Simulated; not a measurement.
# V/MgO/Au: conductance against the thickness of the layer, part 5 of 7

Wanted: T(E), the conductance and its decay constant for V/MgO/Au. The lower electrode is V bcc(001), the upper one Au fcc(001); the barrier is MgO rock salt(001) (non-polar). In the first transport cell, after relaxation, the nearest pair of electrode and barrier is V–O at 2.01 Å, along the normal, at the lower face and Au–Mg at 3.04 Å, along the normal, at the upper one. All share a net of side 3.005 Å, which strains the lower electrode by +0.8 %, the upper one by +2.2 % and the barrier by +0.0 %, against typed lattice constants near PBE's. The first steps treat the bulk electrodes alone.

PBE DFT, plane waves, PAW files (the session's first sound run).

So far, transmission at the Fermi level (a spin, zone mean): step 5 (transmission over a wide range of energy) 1.6e-5; step 6 (23 atoms, atomic planes in the barrier 2, gap between the …) 0.00515; step 7 (25 atoms, atomic planes in the barrier 3, gap between the …) 2.7e-4. Also channels of the lower lead: step 5 2.41.

## 9. Conductance on a fine mesh, atomic planes in the barrier 5, gap between the electrodes 13.91 Å

Level of this step: PBE DFT, plane waves, PAW files; ballistic transmission by layer matching between semi-infinite leads.

System of this step: V/MgO/Au. The cell holds 29 atoms: 11 V, 5 O, 5 Mg and 8 Au. Cell: a = 3.005 Å, b = 3.005 Å, c = 56.694 Å, α = 90.0°, β = 90.0°, γ = 90.0°. Regions: left electrode, 11 atoms (11 V); barrier, 10 atoms (5 O and 5 Mg); right electrode, 8 atoms (8 Au). Vacuum lies along c.

Barrier layers are added or taken out in the middle, and the relaxed faces stay.

File input.yaml:

```yaml
crystal:
  lattice:
    - [3.005, 0.0, 0.0]
    - [0.0, 3.005, 0.0]
    - [0.0, 0.0, 56.6940884883]
  atoms:
    - { symbol: V, position: [0.0, 0.0, 0.123469663] }
    - { symbol: V, position: [0.5, 0.5, 0.1498577258] }
    - { symbol: V, position: [0.0, 0.0, 0.1762457886] }
    - { symbol: V, position: [0.5, 0.5, 0.2026338514] }
    - { symbol: V, position: [0.0, 0.0, 0.2290219142] }
    - { symbol: V, position: [0.5, 0.5, 0.255409977] }
    - { symbol: V, position: [0.0, 0.0, 0.2817980398] }
    - { symbol: V, position: [0.5, 0.5, 0.3081861026] }
    - { symbol: V, position: [0.0, 0.0, 0.3345741654] }
    - { symbol: V, position: [0.5, 0.5, 0.3609622282] }
    - { symbol: V, position: [0.0, 0.0, 0.384760214] }
    - { symbol: O, position: [0.0, 0.0, 0.4202796154] }
    - { symbol: Mg, position: [0.5, 0.5, 0.4217827488] }
    - { symbol: O, position: [0.5, 0.5, 0.4578635657] }
    - { symbol: Mg, position: [0.0, 0.0, 0.4606942745] }
    - { symbol: O, position: [0.0, 0.0, 0.4963794967] }
    - { symbol: Mg, position: [0.5, 0.5, 0.4992102055] }
    - { symbol: O, position: [0.5, 0.5, 0.5350016664] }
    - { symbol: Mg, position: [0.0, 0.0, 0.5376198979] }
    - { symbol: O, position: [0.0, 0.0, 0.5734747395] }
    - { symbol: Mg, position: [0.5, 0.5, 0.5764182068] }
    - { symbol: Au, position: [0.5, 0.5, 0.6301155258] }
    - { symbol: Au, position: [0.0, 0.0, 0.6651605667] }
    - { symbol: Au, position: [0.5, 0.5, 0.7003888617] }
    - { symbol: Au, position: [0.0, 0.0, 0.7356171568] }
    - { symbol: Au, position: [0.5, 0.5, 0.7708454518] }
    - { symbol: Au, position: [0.0, 0.0, 0.8060737469] }
    - { symbol: Au, position: [0.5, 0.5, 0.8413020419] }
    - { symbol: Au, position: [0.0, 0.0, 0.876530337] }
kpoints:
  mp_grid: { grid: [10, 10, 1] }
scf:
  occupations: { method: fermi_dirac, width: 0.1 }
  max_iter: 150
hamiltonian:
  xc: pbe
output:
  transmission:
    kmesh: [28, 28]
    e_range: [-0.26, 0.27]
    de: 0.0375
    leads: [[4, 5], [25, 26]]
```

Run with:

```sh
$ dft run input.yaml --threads 4 --pin off --max-ram 12288MiB --backend cpu --events-out ev --progress --plain --runs-dir out
```

Numbers of over 12 decimals in the logs are rounded to 6 here.

The program printed:

```text
[...]
Crystal: 29 atoms, lattice volume = 511.949 Å³
Basis set: ecut = 420 eV, 9789 PW (Γ)
Bands: 225, of which v1, the nominal top of the filled ones, is band 188 counted from 1 (187 counted from 0)
Symmetry: 8 space group operations
[...]
k-points: 21 of 100
[...]
channels       : 2.544643e0 a spin
[...]
slowest decay  : 0.0173 /Å at (0.3571, 0.2857)
[...]
filled         : 14.1 meV under the level at which it is neutral
    channels       : 1.011480e0 a spin
[...]
slowest decay  : 0.0380 /Å at (0.4643, 0.4286)
  junction   : crystal 0 to crystal 1, 14.43 to 42.01 Å
    transmission   : 1.548053e-6 a spin
[...]
resistance     : 5.3771e2 Ω µm² beyond half of each lead's own
[key lines of the parts left out:]
SCF converged after 12 iterations
Free energy (F): -149698.518003 eV
Fermi energy:    11.138380 eV
```

Elapsed: 4.9 min, on 4 threads of Arm Neoverse V2, shared host; peak memory 3.4 GiB; 18 min of CPU time.

G = 1.9e9 S/m² (1/G = 538 Ω µm²), 0.093 times the step before of this kind. Apart from band edges and resonances, the largest error estimate is 38 %, from the mesh across the current. For edges and narrow resonances that could lie between the energies solved the program puts 200 %, while dropping every other energy moves G by 11 %. In the worse lead the potential repeats within 16 meV, which the program lets pass, though it still puts 32 % of error on the junction's conductance through them.

## 10. Conductance, atomic planes in the barrier 6, gap between the electrodes 16.09 Å

System of this step: V/MgO/Au. The cell holds 31 atoms: 11 V, 6 O, 6 Mg and 8 Au. Cell: a = 3.005 Å, b = 3.005 Å, c = 58.878 Å, α = 90.0°, β = 90.0°, γ = 90.0°. Regions: left electrode, 11 atoms (11 V); barrier, 12 atoms (6 O and 6 Mg); right electrode, 8 atoms (8 Au). Vacuum lies along c.

Barrier layers are added or taken out in the middle, and the relaxed faces stay.

File input.yaml:

```yaml
crystal:
  lattice:
    - [3.005, 0.0, 0.0]
    - [0.0, 3.005, 0.0]
    - [0.0, 0.0, 58.8777140899]
  atoms:
    - { symbol: V, position: [0.0, 0.0, 0.1188904853] }
    - { symbol: V, position: [0.5, 0.5, 0.1442998815] }
    - { symbol: V, position: [0.0, 0.0, 0.1697092778] }
    - { symbol: V, position: [0.5, 0.5, 0.195118674] }
    - { symbol: V, position: [0.0, 0.0, 0.2205280702] }
    - { symbol: V, position: [0.5, 0.5, 0.2459374665] }
    - { symbol: V, position: [0.0, 0.0, 0.2713468627] }
    - { symbol: V, position: [0.5, 0.5, 0.296756259] }
    - { symbol: V, position: [0.0, 0.0, 0.3221656552] }
    - { symbol: V, position: [0.5, 0.5, 0.3475750515] }
    - { symbol: V, position: [0.0, 0.0, 0.3704904301] }
    - { symbol: O, position: [0.0, 0.0, 0.4046925068] }
    - { symbol: Mg, position: [0.5, 0.5, 0.4061398927] }
    - { symbol: O, position: [0.5, 0.5, 0.4408825633] }
    - { symbol: Mg, position: [0.0, 0.0, 0.4436082883] }
    - { symbol: O, position: [0.0, 0.0, 0.4779700358] }
    - { symbol: Mg, position: [0.5, 0.5, 0.4806957608] }
    - { symbol: O, position: [0.5, 0.5, 0.5150575083] }
    - { symbol: Mg, position: [0.0, 0.0, 0.5177832332] }
    - { symbol: O, position: [0.0, 0.0, 0.5522472793] }
    - { symbol: Mg, position: [0.5, 0.5, 0.5547684072] }
    - { symbol: O, position: [0.5, 0.5, 0.5892934834] }
    - { symbol: Mg, position: [0.0, 0.0, 0.5921277849] }
    - { symbol: Au, position: [0.0, 0.0, 0.6438336061] }
    - { symbol: Au, position: [0.5, 0.5, 0.677578915] }
    - { symbol: Au, position: [0.0, 0.0, 0.7115006816] }
    - { symbol: Au, position: [0.5, 0.5, 0.7454224482] }
    - { symbol: Au, position: [0.0, 0.0, 0.7793442148] }
    - { symbol: Au, position: [0.5, 0.5, 0.8132659815] }
    - { symbol: Au, position: [0.0, 0.0, 0.8471877481] }
    - { symbol: Au, position: [0.5, 0.5, 0.8811095147] }
kpoints:
  mp_grid: { grid: [10, 10, 1] }
scf:
  occupations: { method: fermi_dirac, width: 0.1 }
  max_iter: 150
hamiltonian:
  xc: pbe
output:
  transmission:
    kmesh: [28, 28]
    e_range: [-0.26, 0.27]
    de: 0.0375
    leads: [[4, 5], [27, 28]]
```

The program printed:

```text
[...]
Crystal: 31 atoms, lattice volume = 531.667 Å³
Basis set: ecut = 420 eV, 10205 PW (Γ)
Bands: 235, of which v1, the nominal top of the filled ones, is band 196 counted from 1 (195 counted from 0)
Symmetry: 8 space group operations
[...]
k-points: 21 of 100
[...]
channels       : 2.544643e0 a spin
[...]
slowest decay  : 0.0172 /Å at (0.3571, 0.2857)
[...]
filled         : 13.7 meV under the level at which it is neutral
    channels       : 1.011480e0 a spin
[...]
slowest decay  : 0.0378 /Å at (0.4643, 0.4286)
  junction   : crystal 0 to crystal 1, 14.43 to 44.19 Å
    transmission   : 1.774825e-7 a spin
[...]
resistance     : 4.1988e3 Ω µm² beyond half of each lead's own
[key lines of the parts left out:]
SCF converged after 12 iterations
Free energy (F): -152192.601419 eV
Fermi energy:    11.094835 eV
```

Elapsed: 5.3 min, on 4 threads; peak memory 3.7 GiB; 19 min of CPU time.

One spin. Transmission, zone mean against energy, zero at the Fermi level:

```
energy (eV)  transmission, zone mean
     -0.260                   9.1e-8
     -0.223                   1.0e-7
     -0.185                   1.1e-7
     -0.147                   1.3e-7
     -0.110                   1.4e-7
     -0.072                   1.8e-7
     -0.035                   1.8e-7
      0.003                   1.8e-7
      0.040                   3.5e-7
      0.077                   3.1e-7
      0.115                   7.8e-7
      0.152                   7.2e-7
      0.190                   8.6e-7
      0.228                   1.6e-6
      0.265                   1.4e-6
```

G = 2.4e8 S/m² (1/G = 4199 Ω µm²), 0.13 times the step before of this kind. Apart from band edges and resonances, the largest error estimate is 46 %, from the mesh across the current. For edges and narrow resonances that could lie between the energies solved the program puts 243 %, while dropping every other energy moves G by 14 %. In the worse lead the potential repeats within 16 meV, which the program lets pass, though it still puts 38 % of error on the junction's conductance through them.

## 11. Conductance on a fine mesh, atomic planes in the barrier 7, gap between the electrodes 18.28 Å

System of this step: V/MgO/Au. The cell holds 33 atoms: 11 V, 7 O, 7 Mg and 8 Au. Cell: a = 3.005 Å, b = 3.005 Å, c = 61.061 Å, α = 90.0°, β = 90.0°, γ = 90.0°. Regions: left electrode, 11 atoms (11 V); barrier, 14 atoms (7 O and 7 Mg); right electrode, 8 atoms (8 Au). Vacuum lies along c.

Barrier layers are added or taken out in the middle, and the relaxed faces stay.

File input.yaml:

```yaml
crystal:
  lattice:
    - [3.005, 0.0, 0.0]
    - [0.0, 3.005, 0.0]
    - [0.0, 0.0, 61.0613396915]
  atoms:
    - { symbol: V, position: [0.0, 0.0, 0.1146388211] }
    - { symbol: V, position: [0.5, 0.5, 0.1391395474] }
    - { symbol: V, position: [0.0, 0.0, 0.1636402736] }
    - { symbol: V, position: [0.5, 0.5, 0.1881409998] }
    - { symbol: V, position: [0.0, 0.0, 0.2126417261] }
    - { symbol: V, position: [0.5, 0.5, 0.2371424523] }
    - { symbol: V, position: [0.0, 0.0, 0.2616431785] }
    - { symbol: V, position: [0.5, 0.5, 0.2861439048] }
    - { symbol: V, position: [0.0, 0.0, 0.310644631] }
    - { symbol: V, position: [0.5, 0.5, 0.3351453572] }
    - { symbol: V, position: [0.0, 0.0, 0.3572412549] }
    - { symbol: O, position: [0.0, 0.0, 0.3902202249] }
    - { symbol: Mg, position: [0.5, 0.5, 0.3916158506] }
    - { symbol: O, position: [0.5, 0.5, 0.4251160823] }
    - { symbol: Mg, position: [0.0, 0.0, 0.4277443321] }
    - { symbol: O, position: [0.0, 0.0, 0.460877263] }
    - { symbol: Mg, position: [0.5, 0.5, 0.4635055128] }
    - { symbol: O, position: [0.5, 0.5, 0.4966384436] }
    - { symbol: Mg, position: [0.0, 0.0, 0.4992666935] }
    - { symbol: O, position: [0.0, 0.0, 0.5323996243] }
    - { symbol: Mg, position: [0.5, 0.5, 0.5350278742] }
    - { symbol: O, position: [0.5, 0.5, 0.5682594453] }
    - { symbol: Mg, position: [0.0, 0.0, 0.5706904146] }
    - { symbol: O, position: [0.0, 0.0, 0.6039808333] }
    - { symbol: Mg, position: [0.5, 0.5, 0.6067137768] }
    - { symbol: Au, position: [0.5, 0.5, 0.6565705368] }
    - { symbol: Au, position: [0.0, 0.0, 0.6891090736] }
    - { symbol: Au, position: [0.5, 0.5, 0.7218177578] }
    - { symbol: Au, position: [0.0, 0.0, 0.754526442] }
    - { symbol: Au, position: [0.5, 0.5, 0.7872351262] }
    - { symbol: Au, position: [0.0, 0.0, 0.8199438104] }
    - { symbol: Au, position: [0.5, 0.5, 0.8526524946] }
    - { symbol: Au, position: [0.0, 0.0, 0.8853611789] }
kpoints:
  mp_grid: { grid: [10, 10, 1] }
scf:
  occupations: { method: fermi_dirac, width: 0.1 }
  max_iter: 150
hamiltonian:
  xc: pbe
output:
  transmission:
    kmesh: [28, 28]
    e_range: [-0.26, 0.27]
    de: 0.0375
    leads: [[4, 5], [29, 30]]
```

The program printed:

```text
[...]
Crystal: 33 atoms, lattice volume = 551.385 Å³
Basis set: ecut = 420 eV, 10573 PW (Γ)
Bands: 245, of which v1, the nominal top of the filled ones, is band 204 counted from 1 (203 counted from 0)
Symmetry: 8 space group operations
[...]
k-points: 21 of 100
[...]
channels       : 2.544643e0 a spin
[...]
slowest decay  : 0.0171 /Å at (0.3571, 0.2857)
[...]
filled         : 13.5 meV under the level at which it is neutral
    channels       : 1.011480e0 a spin
[...]
slowest decay  : 0.0377 /Å at (0.4643, 0.4286)
  junction   : crystal 0 to crystal 1, 14.43 to 46.37 Å
    transmission   : 2.397601e-8 a spin
[...]
resistance     : 2.8999e4 Ω µm² beyond half of each lead's own
[key lines of the parts left out:]
SCF converged after 12 iterations
Free energy (F): -154686.685448 eV
Fermi energy:    11.054591 eV
```

The job ended after 5.7 min (4 threads; peak memory 3.9 GiB; 21 min of CPU time).

One spin. Table of transmission, zone mean by energy, zero at the Fermi level:

```
energy (eV)  transmission, zone mean
     -0.260                   1.1e-8
     -0.223                   1.1e-8
     -0.185                   1.1e-8
     -0.147                   1.2e-8
     -0.110                   1.4e-8
     -0.072                   2.0e-8
     -0.035                   2.3e-8
      0.003                   2.4e-8
      0.040                   5.2e-8
      0.077                   4.8e-8
      0.115                   1.4e-7
      0.152                   1.3e-7
      0.190                   1.7e-7
      0.228                   3.6e-7
      0.265                   3.2e-7
```

G = 3.4e7 S/m² (1/G = 29000 Ω µm²), 0.14 times the step before of this kind. Apart from band edges and resonances, the largest error estimate is 49 %, from the mesh across the current. For edges and narrow resonances that could lie between the energies solved the program puts 321 %, while dropping every other energy moves G by 16 %. In the worse lead the potential repeats within 16 meV, which the program lets pass, though it still puts 45 % of error on the junction's conductance through them.

## 12. Conductance, atomic planes in the barrier 9, gap between the electrodes 22.64 Å

System of this step: V/MgO/Au. The cell holds 37 atoms: 11 V, 9 O, 9 Mg and 8 Au. Cell: a = 3.005 Å, b = 3.005 Å, c = 65.429 Å, α = 90.0°, β = 90.0°, γ = 90.0°. Regions: left electrode, 11 atoms (11 V); barrier, 18 atoms (9 O and 9 Mg); right electrode, 8 atoms (8 Au). Vacuum lies along c.

Barrier layers are added or taken out in the middle, and the relaxed faces stay.

File input.yaml:

```yaml
crystal:
  lattice:
    - [3.005, 0.0, 0.0]
    - [0.0, 3.005, 0.0]
    - [0.0, 0.0, 65.4285908948]
  atoms:
    - { symbol: V, position: [0.0, 0.0, 0.1069868677] }
    - { symbol: V, position: [0.5, 0.5, 0.1298522106] }
    - { symbol: V, position: [0.0, 0.0, 0.1527175536] }
    - { symbol: V, position: [0.5, 0.5, 0.1755828965] }
    - { symbol: V, position: [0.0, 0.0, 0.1984482394] }
    - { symbol: V, position: [0.5, 0.5, 0.2213135823] }
    - { symbol: V, position: [0.0, 0.0, 0.2441789252] }
    - { symbol: V, position: [0.5, 0.5, 0.2670442681] }
    - { symbol: V, position: [0.0, 0.0, 0.289909611] }
    - { symbol: V, position: [0.5, 0.5, 0.312774954] }
    - { symbol: V, position: [0.0, 0.0, 0.3333959867] }
    - { symbol: O, position: [0.0, 0.0, 0.3641736645] }
    - { symbol: Mg, position: [0.5, 0.5, 0.3654761344] }
    - { symbol: O, position: [0.5, 0.5, 0.3967402806] }
    - { symbol: Mg, position: [0.0, 0.0, 0.399193099] }
    - { symbol: O, position: [0.0, 0.0, 0.430114461] }
    - { symbol: Mg, position: [0.5, 0.5, 0.4325672795] }
    - { symbol: O, position: [0.5, 0.5, 0.4634886415] }
    - { symbol: Mg, position: [0.0, 0.0, 0.46594146] }
    - { symbol: O, position: [0.0, 0.0, 0.496862822] }
    - { symbol: Mg, position: [0.5, 0.5, 0.4993156405] }
    - { symbol: O, position: [0.5, 0.5, 0.5302370025] }
    - { symbol: Mg, position: [0.0, 0.0, 0.532689821] }
    - { symbol: O, position: [0.0, 0.0, 0.563611183] }
    - { symbol: Mg, position: [0.5, 0.5, 0.5660640015] }
    - { symbol: O, position: [0.5, 0.5, 0.5970774197] }
    - { symbol: Mg, position: [0.0, 0.0, 0.5993461258] }
    - { symbol: O, position: [0.0, 0.0, 0.6304144636] }
    - { symbol: Mg, position: [0.5, 0.5, 0.6329649876] }
    - { symbol: Au, position: [0.5, 0.5, 0.6794938906] }
    - { symbol: Au, position: [0.0, 0.0, 0.7098605334] }
    - { symbol: Au, position: [0.5, 0.5, 0.7403859666] }
    - { symbol: Au, position: [0.0, 0.0, 0.7709113997] }
    - { symbol: Au, position: [0.5, 0.5, 0.8014368328] }
    - { symbol: Au, position: [0.0, 0.0, 0.831962266] }
    - { symbol: Au, position: [0.5, 0.5, 0.8624876991] }
    - { symbol: Au, position: [0.0, 0.0, 0.8930131323] }
kpoints:
  mp_grid: { grid: [10, 10, 1] }
scf:
  occupations: { method: fermi_dirac, width: 0.1 }
  max_iter: 150
hamiltonian:
  xc: pbe
output:
  transmission:
    kmesh: [28, 28]
    e_range: [-0.26, 0.27]
    de: 0.0375
    leads: [[4, 5], [33, 34]]
```

The program printed:

```text
[...]
Crystal: 37 atoms, lattice volume = 590.822 Å³
Basis set: ecut = 420 eV, 11323 PW (Γ)
Bands: 264, of which v1, the nominal top of the filled ones, is band 220 counted from 1 (219 counted from 0)
Symmetry: 8 space group operations
[...]
k-points: 21 of 100
[...]
channels       : 2.544643e0 a spin
[...]
slowest decay  : 0.0170 /Å at (0.3571, 0.2857)
[...]
filled         : 13.2 meV under the level at which it is neutral
    channels       : 1.011480e0 a spin
[...]
slowest decay  : 0.0376 /Å at (0.4643, 0.4286)
  junction   : crystal 0 to crystal 1, 14.43 to 50.74 Å
    transmission   : 7.959331e-10 a spin
[...]
resistance     : 9.2978e5 Ω µm² beyond half of each lead's own
[key lines of the parts left out:]
SCF converged after 12 iterations
Free energy (F): -159674.856272 eV
Fermi energy:    10.982432 eV
```

The job ended after 6.6 min (4 threads; peak memory 4.4 GiB).

One spin. Transmission, zone mean against energy, zero at the Fermi level:

```
energy (eV)  transmission, zone mean
     -0.260                  2.3e-10
     -0.223                  2.7e-10
     -0.185                  3.1e-10
     -0.147                  3.7e-10
     -0.110                  4.3e-10
     -0.072                  5.6e-10
     -0.035                  6.8e-10
      0.003                  8.0e-10
      0.040                   1.6e-9
      0.077                   1.6e-9
      0.115                   5.4e-9
      0.152                   5.2e-9
      0.190                   7.7e-9
      0.228                   1.9e-8
      0.265                   1.8e-8
```

G = 1.1e6 S/m² (1/G = 9.3e5 Ω µm²), 0.031 times the step before of this kind. Apart from band edges and resonances, the largest error estimate is 48 %, from the mesh across the current. For edges and narrow resonances that could lie between the energies solved the program puts 261 %, while dropping every other energy moves G by 15 %. In the worse lead the potential repeats within 16 meV, which the program lets pass, though it still puts 43 % of error on the junction's conductance through them.

[end of part 5 of 7]

[Logs are printed without paths, hosts, clocks, repeated set-up lines and the standing remarks that a program may print on its own settings, such as how far it seeks lower states.]

[Hosts, paths, dates, database ids (printed as entryN), source tags and the programs' standing remarks are cut or masked in the printed files.]
